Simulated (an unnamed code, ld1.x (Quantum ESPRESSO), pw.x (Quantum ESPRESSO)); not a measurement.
pw.x on bcc Al: one setting changed

Potential: PAW, ld1.x (Quantum ESPRESSO) 7.5, PBE; core [Ne], reference 3s2 3p1; waves: 3s (bound): rcut 2.00, rcutus 2.15 bohr; 3s channel at 0.15 Ry: rcut 2.00, rcutus 2.15 bohr; 3p (bound): rcut 1.65, rcutus 2.40 bohr; 3p channel at 2.6 Ry: rcut 1.65, rcutus 2.40 bohr; 3d channel at 0.5 Ry: rcut 1.70, rcutus 1.85 bohr; local part: all-electron potential smoothed inside 1.95 bohr (lloc = -1); core correction: Bessel-smoothed model core, default radius (core density twice the valence density); augmentation: PSQ, inside the norm-conserving radii.

The reference run (k-mesh 14³, cutoffs 40/320 Ry, Fermi–Dirac 0.01 Ry, mixing_beta 0.4, conv_thr 1e-9, no spin) gives 0.11 GPa at 16.945 Å³/atom, where all-electron LAPW gives 0.07 GPa. This run, with its own iteration cap, changes input_dft to sla+noc, a wrong or extreme entry chosen on purpose.

```
&control
  calculation='scf', prefix='x', pseudo_dir='./', outdir='./tmp', tstress=.true., disk_io='none'
/
&system
  ibrav=0, nat=1, ntyp=1, ecutwfc=40, ecutrho=320, nbnd=8,
  occupations='smearing', smearing='fd', degauss=0.01, input_dft='sla+noc'
/
&electrons
  conv_thr=1e-09, mixing_beta=0.4, electron_maxstep=70
/
ATOMIC_SPECIES
Al 1.0 Al.UPF
CELL_PARAMETERS angstrom
  -1.61805716 1.61805716 1.61805716
  1.61805716 -1.61805716 1.61805716
  1.61805716 1.61805716 -1.61805716
ATOMIC_POSITIONS crystal
Al 0.0000 0.0000 0.0000
K_POINTS automatic
14 14 14 0 0 0
```

```bash
pw.x < Al.scf.in > Al.scf.out
```

**Question.** How does the run end?

**Answer.** It converges in 5 iterations; the free energy moves by +51.56 eV/atom and the pressure by +3.13 GPa. The functional is no longer that of the file, so the result is not meaningful.

```
Exchange-correlation= SLA+NOC
     Message from routine setup:
     using ibrav=0 with symmetry is DISCOURAGED, use correct ibrav instead
     lattice parameter (alat)  =       5.2961  a.u.
     unit-cell volume          =     114.3505 (a.u.)^3
     number of electrons       =         3.00
     number of Kohn-Sham states=            8
     kinetic-energy cutoff     =      40.0000  Ry
     charge density cutoff     =     320.0000  Ry
     scf convergence threshold =      1.0E-09
     Exchange-correlation= SLA+NOC
     number of k points=   104  Fermi-Dirac smearing, width (Ry)=  0.0100
     iteration #  1     ecut=    40.00 Ry     beta= 0.40
     total energy              =     -35.70735643 Ry
     estimated scf accuracy    <       0.00447982 Ry
     iteration #  2     ecut=    40.00 Ry     beta= 0.40
     total energy              =     -35.70673580 Ry
     estimated scf accuracy    <       0.00138982 Ry
     iteration #  3     ecut=    40.00 Ry     beta= 0.40
     total energy              =     -35.70678915 Ry
     estimated scf accuracy    <       0.00000130 Ry
     iteration #  4     ecut=    40.00 Ry     beta= 0.40
     total energy              =     -35.70678937 Ry
     estimated scf accuracy    <       0.00000004 Ry
     iteration #  5     ecut=    40.00 Ry     beta= 0.40
     the Fermi energy is     8.8845 ev
!    total energy              =     -35.70678937 Ry
     estimated scf accuracy    <          9.8E-10 Ry
     smearing contrib. (-TS)   =      -0.00173433 Ry
     convergence has been achieved in   5 iterations
          total   stress  (Ry/bohr**3)                   (kbar)     P=       32.49
     Message from routine punch:
     Nothing written, as per user request (disk_io='none')
```

The run took about 8.8 s on one core of a shared host (Intel(R) Xeon(R) Platinum 8375C CPU @ 2.90GHz, 128 threads, 992 GiB, load 85).
